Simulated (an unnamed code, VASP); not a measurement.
# Ni4N (N/Ni(111)) in two plane-wave programs, part 3 of 3

Aim: how closely do two programs agree when they are given the same cell, functional and k mesh? Of the first pair: The structure shown is the start of the unnamed-code relaxation below; VASP solves that cell, so the two are compared at the walk's first step.

VASP 6.6.1 and the unnamed code.

So far. Step 5 (unnamed code: relaxation, PBE): This is the run of step 2 again, met here at its other cell. Step 7 (Side by side): The forces differ by 45 meV/Å r.m.s., which is 62.7 % of the r.m.s. force of 0.071 eV/Å (both taken over all components). Where the cell holds vacuum, a pressure given here is an average over it and none of the material.

### Step 10. VASP: single point, PBE, relaxed atoms in a fixed cell, pair 3

Level of this step: PBE, spin-polarised from a ferromagnetic start; plane waves and PAW (Ni, N) (VASP).

The same cell, functional, mesh and smearing now go to VASP, with its own data sets.

Input file INCAR:

```
SYSTEM = Ni16N
PREC = Accurate
ENCUT = 520
EDIFF = 1E-06
NELM = 200
ISMEAR = -1
SIGMA = 0.1
LREAL = .FALSE.
ALGO = Normal
GGA = PE
NBANDS = 116
ISPIN = 2
MAGMOM = 0.71 0.72 0.66 0.11 0.71 0.7 0.66 0.11 0.71 0.7 0.66 0.11 0.72 0.7 0.51 0.63 -0.01
LASPH = .TRUE.
LMAXMIX = 4
LORBIT = 11
LWAVE = .FALSE.
LCHARG = .FALSE.
ISIF = 2
LDIPOL = .TRUE.
IDIPOL = 3
DIPOL = 0.5 0.5 0.483
LVHAR = .TRUE.
GGA_COMPAT = .FALSE.
NELMDL = -8
KPAR = 4
```

Input file POSCAR:

```
Ni16N
1.0
    4.9780317395      0.0000000000      0.0000000000
    2.4890158698      4.3111019473      0.0000000000
    0.0000000000      0.0000000000     25.4661806774
Ni N
16 1
Direct
    0.0000000000      0.0000000000      0.3534098856
    0.1666666667      0.1666666667      0.4332127022
    0.3333346514      0.3333346514      0.5123253081
    0.9977589261      0.9977589261      0.5949682332
    0.0000000000      0.5000000000      0.3534098856
    0.1666666667      0.6666666667      0.4332127022
    0.3333346514      0.8333306973      0.5123253081
    0.9977589261      0.5044821478      0.5949682332
    0.5000000000      0.0000000000      0.3534098856
    0.6666666667      0.1666666667      0.4332127022
    0.8333306973      0.3333346514      0.5123253081
    0.5044821478      0.9977589261      0.5949682332
    0.5000000000      0.5000000000      0.3534098856
    0.6666666667      0.6666666667      0.4332127022
    0.8333333334      0.8333333334      0.5135409994
    0.5000000000      0.5000000000      0.5898159898
    0.1666666667      0.1666666667      0.6334163105
```

Input file KPOINTS:

```
Automatic mesh
0
Gamma
6 6 1
0 0 0
```

Potentials, in the order of the species: Ni and N (PBE family, release 64).

Run with:

```
> mpirun -np 4 vasp_std
```

Numbers of over 12 decimals in the logs are rounded to 6 here.

What it wrote:

```text
[banner, memory and clock lines left out]
running    4 mpi-ranks, on    1 nodes
[...]
|                                                                             |
|               ----> ADVICE to this user running VASP <----                  |
|                                                                             |
|     You have a (more or less) 'large supercell' and for larger cells it     |
|     might be more efficient to use real-space projection operators.         |
|     Therefore, try LREAL= Auto in the INCAR file.                           |
|     Mind: For very accurate calculation, you might also keep the            |
|     reciprocal projection scheme (i.e. LREAL=.FALSE.).                      |
|                                                                             |

 LDA part: xc-table for (Slater+PW92), standard interpolation
 POSCAR, INCAR and KPOINTS ok, starting setup
[...]
entering main loop
       N       E                     dE             d eps       ncg     rms          rms(c)
DAV:   1     0.128801992703E+04    0.12880E+04   -0.71430E+04  3248   0.150E+03
DAV:   2     0.392680315842E+02   -0.12488E+04   -0.11731E+04  3248   0.339E+02
DAV:   3    -0.998199189796E+02   -0.13909E+03   -0.12439E+03  3716   0.147E+02
DAV:   4    -0.109630564706E+03   -0.98106E+01   -0.94381E+01  3548   0.373E+01
[...]
DAV:  61    -0.912695848167E+02   -0.13148E-05   -0.22465E-09  2080   0.181E-04    0.108E-04
DAV:  62    -0.912695860526E+02   -0.12359E-05   -0.26198E-09  2076   0.175E-04    0.852E-05
DAV:  63    -0.912695863308E+02   -0.27816E-06   -0.27538E-10  2104   0.805E-05
   1 F= -.91269586E+02 E0= -.90802249E+02  d E =-.934675E+00  mag=     8.3065
```

OUTCAR, selected parts (step 10):

```text
  Total       -3.5475061     -3.5475061     -1.0457874     -0.0000000      0.0000000      0.0000000
  in kB      -10.3997754    -10.3997754     -3.0658028     -0.0000000      0.0000000      0.0000000
  external PRESSURE =      -7.9551178 kB  Pullay stress =       0.0000000 kB

 POSITION                                       TOTAL-FORCE (eV/Angst)
 -----------------------------------------------------------------------------------
      0.00000      0.00000      9.00000        -0.017289     -0.009982      0.147270
      1.24451      0.71852     11.03227         0.000000     -0.000000     -0.156873
      2.48903      1.43704     13.04697        -0.003460     -0.001998     -0.008609
      7.45031      4.30144     15.15157        -0.060406     -0.034876     -0.042102
      1.24451      2.15555      9.00000         0.000000      0.019964      0.147270
      2.48902      2.87407     11.03227        -0.023778      0.013728     -0.147650
      3.73352      3.59257     13.04697         0.000000      0.003995     -0.008609
      6.22254      2.17487     15.15157         0.000000      0.069751     -0.042102
      2.48902      0.00000      9.00000         0.017289     -0.009982      0.147270
      3.73352      0.71852     11.03227        -0.000000     -0.027456     -0.147650
      4.97802      1.43704     13.04697         0.003460     -0.001998     -0.008609
      4.99477      4.30144     15.15157         0.060406     -0.034876     -0.042102
      3.73352      2.15555      9.00000         0.000000     -0.000000      0.147705
      4.97803      2.87407     11.03227         0.023778      0.013728     -0.147650
[...]
-----------------------------------------------------------------------------------
    total drift:                               -0.000003     -0.000002      0.000009

  FREE ENERGIE OF THE ION-ELECTRON SYSTEM (eV)
  ---------------------------------------------------
  free  energy   TOTEN  =       -91.2695863308 eV

  energy  without entropy=      -90.3349113553  energy(sigma->0) =      -90.80224884

 magnetization (x)
# of ion       s       p       d       tot
------------------------------------------
    1       -0.006  -0.023   0.694   0.665
    2       -0.007  -0.025   0.707   0.675
    3       -0.006  -0.018   0.639   0.614
    4       -0.002  -0.009   0.102   0.090
    5       -0.006  -0.023   0.694   0.665
    6       -0.006  -0.024   0.684   0.654
    7       -0.006  -0.018   0.639   0.614
    8       -0.002  -0.009   0.102   0.090
    9       -0.006  -0.023   0.694   0.665
   10       -0.006  -0.024   0.684   0.654
   11       -0.006  -0.018   0.639   0.614
   12       -0.002  -0.009   0.102   0.090
   13       -0.005  -0.023   0.704   0.676
[...]
--------------------------------------------------
tot         -0.077  -0.308   8.860   8.476

[... 3 further parts left out ...]
[key lines of the parts left out:]
E-fermi :  -0.4971
```

### Step 11. Comparison

What differs besides the data sets and the points named for the pairs above, as far as they apply: the data sets hold 293 valence electrons in the unnamed code (on its default PAW (the set named soft_2) files) and 165 in VASP. Total energies have different zeros and are not compared.

Compared:

| quantity | unnamed code | VASP | difference |
| --- | --- | --- | --- |
| total moment (μB) | 8.59 | 8.31 | +0.28 |
| moment on Ni13 (μB) | 0.72 | 0.68 | +0.04 |
| moment on Ni2 (μB) | 0.72 | 0.68 | +0.05 |
| moment on Ni5 (μB) | 0.71 | 0.67 | +0.04 |
| moment on Ni1 (μB) | 0.71 | 0.67 | +0.04 |
| moment on Ni9 (μB) | 0.71 | 0.67 | +0.04 |
| moment on Ni14 (μB) | 0.70 | 0.65 | +0.05 |
| moment on Ni10 (μB) | 0.70 | 0.65 | +0.05 |
| moment on Ni6 (μB) | 0.70 | 0.65 | +0.05 |
| work function, lower of the two faces (eV) | 5.08 | 5.06 | +0.02 |
| work function, higher of the two faces (eV) | 5.69 | 5.71 | -0.01 |

Forces on 10 of the 17 atoms, those with the largest forces and the largest differences (eV/Å; atoms numbered as in POSCAR):

| atom | unnamed code x, y, z | VASP x, y, z |
| --- | --- | --- |
| Ni1 | -0.017, -0.010, 0.149 | -0.017, -0.010, 0.147 |
| Ni2 | 0.000, 0.000, -0.160 | 0.000, 0.000, -0.157 |
| Ni4 | 0.012, 0.007, 0.011 | -0.060, -0.035, -0.042 |
| Ni5 | 0.000, 0.020, 0.149 | 0.000, 0.020, 0.147 |
| Ni6 | -0.023, 0.014, -0.149 | -0.024, 0.014, -0.148 |
| Ni9 | 0.017, -0.010, 0.149 | 0.017, -0.010, 0.147 |
| Ni10 | 0.000, -0.027, -0.149 | 0.000, -0.027, -0.148 |
| Ni12 | -0.012, 0.007, 0.011 | 0.060, -0.035, -0.042 |
| Ni14 | 0.023, 0.014, -0.149 | 0.024, 0.014, -0.148 |
| N17 | 0.000, 0.000, -0.008 | 0.000, 0.000, 0.128 |

The forces differ by 31 meV/Å r.m.s., which is 47.0 % of the r.m.s. force of 0.065 eV/Å (both taken over all components). Where the cell holds vacuum, a pressure given here is an average over it and none of the material.

### Step 12. Results

```yaml
r_m_s_force_difference_single_point_pbe_start_cell_pair_1: 2.5 % of the r.m.s. force
r_m_s_force_difference_single_point_pbe_relaxed_atoms_in_a_fixed_cell_pair_2: 45 meV/Å
r_m_s_force_difference_single_point_pbe_relaxed_atoms_in_a_fixed_cell_pair_3: 31 meV/Å
```

**Reading.** The r.m.s. force difference is 45 meV/Å (single point, PBE, relaxed atoms in a fixed cell, pair 2), beyond the 12 meV/Å picked in this series as the mark of a large difference. The data sets hold unlike numbers of valence electrons (77 in the unnamed code and 45 in VASP and 293 in the unnamed code and 165 in VASP), so part of the differences may come from the potentials. Single point, PBE, relaxed atoms in a fixed cell, pair 2, VASP with the data sets Ni_sv_GW and N: r.m.s. force difference goes from 45 to 25 meV/Å; the difference in total moment goes from 0.054 to 0.0054 μB; the difference in work function, lower of the two faces goes from 0.021 to 5.7e-4 eV; the difference in work function, higher of the two faces goes from -0.0031 to -0.012 eV. What causes the difference of the single point, PBE, relaxed atoms in a fixed cell, pair 3 pair stays open here. 1 further pair of this series is not shown here. How closely two codes agree says nothing of how well the functional describes the real material.

[Lines on the potential files, build, host, timing and source positions are cut from VASP's logs without a mark.]

[Logs are printed without paths, hosts, clocks, repeated set-up lines and the standing remarks that a program may print on its own settings, such as how far it seeks lower states.]

[Hosts, paths, dates, database ids (printed as entryN), source tags and the programs' standing remarks are cut or masked in the printed files.]

[VASP runs that did not converge can be left out without a line of their own.]
